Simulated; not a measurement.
All numbers below come from DFT PBE, scalar-relativistic, plane waves, PAW. Settings: cutoff 420 eV, Γ-centred meshes spaced at most about 0.3 Å⁻¹, and about 0.25 Å⁻¹ or finer for metals (2π included), Gaussian smearing. No spin polarisation.

All energies are static (0 K, no zero-point motion).

Question: Order these relaxed structures of LiGeH₃ by energy, lowest first, with the energy over the lowest of them.
1.

```cif
data_structure
_symmetry_space_group_name_H-M 'Pm-3m'
_symmetry_Int_Tables_number 221
_cell_length_a 3.4940
_cell_length_b 3.4940
_cell_length_c 3.4940
_cell_angle_alpha 90.000
_cell_angle_beta 90.000
_cell_angle_gamma 90.000
_cell_volume 42.65
loop_
_atom_site_label
_atom_site_type_symbol
_atom_site_symmetry_multiplicity
_atom_site_Wyckoff_symbol
_atom_site_fract_x
_atom_site_fract_y
_atom_site_fract_z
_atom_site_occupancy
Li1 Li 1 b 0.50000 0.50000 0.50000 1
Ge1 Ge 1 a 0.00000 0.00000 0.00000 1
H1 H 3 c 0.50000 0.50000 0.00000 1
```

2.

```cif
data_structure
_symmetry_space_group_name_H-M 'P4/mmm'
_symmetry_Int_Tables_number 123
_cell_length_a 3.5204
_cell_length_b 3.5204
_cell_length_c 5.5982
_cell_angle_alpha 90.000
_cell_angle_beta 90.000
_cell_angle_gamma 90.000
_cell_volume 69.38
loop_
_atom_site_label
_atom_site_type_symbol
_atom_site_symmetry_multiplicity
_atom_site_Wyckoff_symbol
_atom_site_fract_x
_atom_site_fract_y
_atom_site_fract_z
_atom_site_occupancy
Li1 Li 1 b 0.00000 0.00000 0.50000 1
Ge1 Ge 1 d 0.50000 0.50000 0.50000 1
H1 H 2 g 0.00000 0.00000 0.17279 1
H2 H 1 a 0.00000 0.00000 0.00000 1
```

3.

```cif
data_structure
_symmetry_space_group_name_H-M 'Pm-3m'
_symmetry_Int_Tables_number 221
_cell_length_a 3.8352
_cell_length_b 3.8352
_cell_length_c 3.8352
_cell_angle_alpha 90.000
_cell_angle_beta 90.000
_cell_angle_gamma 90.000
_cell_volume 56.41
loop_
_atom_site_label
_atom_site_type_symbol
_atom_site_symmetry_multiplicity
_atom_site_Wyckoff_symbol
_atom_site_fract_x
_atom_site_fract_y
_atom_site_fract_z
_atom_site_occupancy
Li1 Li 1 a 0.00000 0.00000 0.00000 1
Ge1 Ge 1 b 0.50000 0.50000 0.50000 1
H1 H 3 c 0.00000 0.50000 0.50000 1
```

4.

```cif
data_structure
_symmetry_space_group_name_H-M 'P6_3/mmc'
_symmetry_Int_Tables_number 194
_cell_length_a 4.2605
_cell_length_b 4.2605
_cell_length_c 6.1430
_cell_angle_alpha 90.000
_cell_angle_beta 90.000
_cell_angle_gamma 120.000
_cell_volume 96.57
loop_
_atom_site_label
_atom_site_type_symbol
_atom_site_symmetry_multiplicity
_atom_site_Wyckoff_symbol
_atom_site_fract_x
_atom_site_fract_y
_atom_site_fract_z
_atom_site_occupancy
Li1 Li 2 d 0.33333 0.66667 0.75000 1
Ge1 Ge 2 a 0.00000 0.00000 0.00000 1
H1 H 6 h 0.83949 0.67898 0.75000 1
```

5.

```cif
data_structure
_symmetry_space_group_name_H-M 'P4mm'
_symmetry_Int_Tables_number 99
_cell_length_a 3.9548
_cell_length_b 3.9548
_cell_length_c 5.3412
_cell_angle_alpha 90.000
_cell_angle_beta 90.000
_cell_angle_gamma 90.000
_cell_volume 83.54
loop_
_atom_site_label
_atom_site_type_symbol
_atom_site_symmetry_multiplicity
_atom_site_Wyckoff_symbol
_atom_site_fract_x
_atom_site_fract_y
_atom_site_fract_z
_atom_site_occupancy
Li1 Li 1 b 0.50000 0.50000 0.36024 1
Ge1 Ge 1 a 0.00000 0.00000 0.21970 1
H1 H 2 c 0.50000 0.00000 0.25230 1
H2 H 1 a 0.00000 0.00000 0.52365 1
```

Answer: 5 (0 meV/atom), 3 (87 meV/atom), 4 (109 meV/atom), 1 (247 meV/atom), 2 (364 meV/atom). Forms: cell 5 P4mm; cell 3 cubic perovskite type, Pm-3m; cell 4 P6_3/mmc; cell 1 cubic perovskite type, Pm-3m; cell 2 P4/mmm. All come from invented guesses. Even the lowest of the cells shown lies +0.15 eV/atom against the elements.

The k mesh leaves some 4 meV/atom of noise in the energy of each metallic cell. Weakly bound directions are ill-defined at this level, which has no dispersion term (P4mm), and this can change margins and order among such cells. With hydrogen, zero-point motion can shift such differences by 10 meV/atom or more. Cells relaxed within their symmetry can be saddle points. Some types were kept out of the candidates beforehand, so the set may lack a known form.
